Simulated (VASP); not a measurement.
# CF₄, self-consistent run: which settings are enough?

CF₄, molecule in box, 5 atoms in the cell. LDA; PAW potentials F, C (LDA set). VASP 6.6.1. The cell is changed on purpose: last atom moved by 0.08 Å along z.

Wanted: energy within 10 meV/atom.

What the run is for: energy.

POSCAR:
```
CF4
1.0
   12.0000000000      0.0000000000      0.0000000000
    0.0000000000     11.0000000000      0.0000000000
    0.0000000000      0.0000000000     11.0000000000
F C
4 1
Direct
    0.4174333300      0.4852545500      0.5919863600
    0.5847333300      0.4373818200      0.5402227300
    0.4496083300      0.4115000000      0.4141954500
    0.5046583300      0.5923181800      0.4586954500
    0.4891083300      0.4816181800      0.5085500000
```

The series start from Plane-wave cutoff (eV): 520; Precision mode (PREC): Accurate; Bands in all (NBANDS): 29; Projection operators (LREAL): False; Electronic threshold (eV): 1e-6. Each series keeps the choices made before it, and each single choice may use up half of a tolerance.

## Plane-wave cutoff (eV)

| Plane-wave cutoff (eV) | Energy less reference (meV/atom) | SCF iterations |
|---|---|---|
| 400 | -7 | 25 |
| 460 | 6 | 25 |
| 520 | 8 | 25 |
| 600 | 5 | 25 |
| 720 (reference) | 0 | 25 |

Chosen: 720; the next looser run is off by more than half of the tolerance, so convergence isn't shown beyond this value.

## Precision mode (PREC)

| Precision mode (PREC) | Energy less reference (meV/atom) | SCF iterations | Time (s) |
|---|---|---|---|
| SingleN | -1 | 25 | 49 |
| Normal | 0 | 25 | 66 |
| Accurate (reference) | 0 | 25 | 177 |

Chosen: SingleN, the loosest value from which every tighter one stays within half of the tolerance.

## Bands in all (NBANDS)

| Bands in all (NBANDS) | Energy less reference (meV/atom) | SCF iterations |
|---|---|---|
| 17 | 0 | 25 |
| 18 | 0 | 25 |
| 20 | 0 | 25 |
| 22 | 0 | 25 |
| 29 | 0 | 25 |
| 42 (reference) | 0 | 26 |

Chosen: 17.

## Projection operators (LREAL)

| Projection operators (LREAL) | Energy less reference (meV/atom) | SCF iterations | Time (s) |
|---|---|---|---|
| False | 0 | 25 | 29 |
| Auto, ROPT -0.0001 | 0 | 25 | 29 |
| Auto, ROPT -0.00025 | 0 | 25 | 28 |
| Auto, ROPT -0.0005 | 0 | 25 | 33 |
| Auto, ROPT -0.001 | 1 | 25 | 27 |
| Auto, ROPT -0.002 | 0 | 25 | 28 |

Chosen: False; no other choice that stays within half of the tolerance saves 30 % of the time.

## Electronic threshold (eV)

| Electronic threshold (eV) | Energy less reference (meV/atom) | SCF iterations | Time (s) |
|---|---|---|---|
| 0.001 | 1 | 12 | 16 |
| 0.0001 | 0 | 19 | 24 |
| 1e-5 | 0 | 22 | 23 |
| 1e-6 | 0 | 25 | 29 |
| 1e-7 | 0 | 28 | 33 |
| 1e-8 (reference) | 0 | 30 | 35 |

Chosen: 0.001.

## All choices together

| Input | Energy less reference (meV/atom) |
|---|---|
| the program's defaults (naive) | -9 |
| chosen settings | 0 |
| reference settings throughout | 0 |

The chosen settings stay within the tolerance of the reference run, but the reference itself isn't shown to be converged in: Plane-wave cutoff (eV).

## The input

INCAR:
```
SYSTEM = CF4
GGA      = CA             ! functional
ISMEAR   = 0              ! smearing method
SIGMA    = 0.03           ! smearing width, eV
LWAVE    = .FALSE.        ! write WAVECAR
LCHARG   = .FALSE.        ! write CHGCAR
ISIF     = 0              ! what is computed and relaxed
PREC     = SingleN        ! precision mode
LASPH    = .TRUE.         ! aspherical terms in the spheres
LREAL    = .FALSE.        ! projectors in reciprocal space
ALGO     = Normal         ! electronic algorithm
EDIFF    = 0.001          ! SCF threshold, eV
NELM     = 120            ! most SCF steps
GGA_COMPAT= .FALSE.      
ENCUT    = 720            ! plane-wave cutoff, eV
EFERMI   = MIDGAP       
NELMDL   = -8           
NBANDS   = 17             ! bands
```

KPOINTS:
```
k-points
0
Gamma
  1 1 1
```

Commands:
```
cat potpaw_LDA.64/F/POTCAR potpaw_LDA.64/C/POTCAR > POTCAR
mpirun -np 1 vasp_gam > vasp.out
```

The naive input happens to agree within the tolerance here, in 14 s.

The chosen input took VASP 6.6.1 16 s on 1 core (Intel Xeon Platinum 8259CL @ 2.50GHz (Skylake/Cascade Lake)), a shared host.

## An input that fails: too few electronic steps

The electronic loop stops at its limit of 7 steps.

Changes against the starting input:
```
- NELM = 120
+ NELM = 7
```
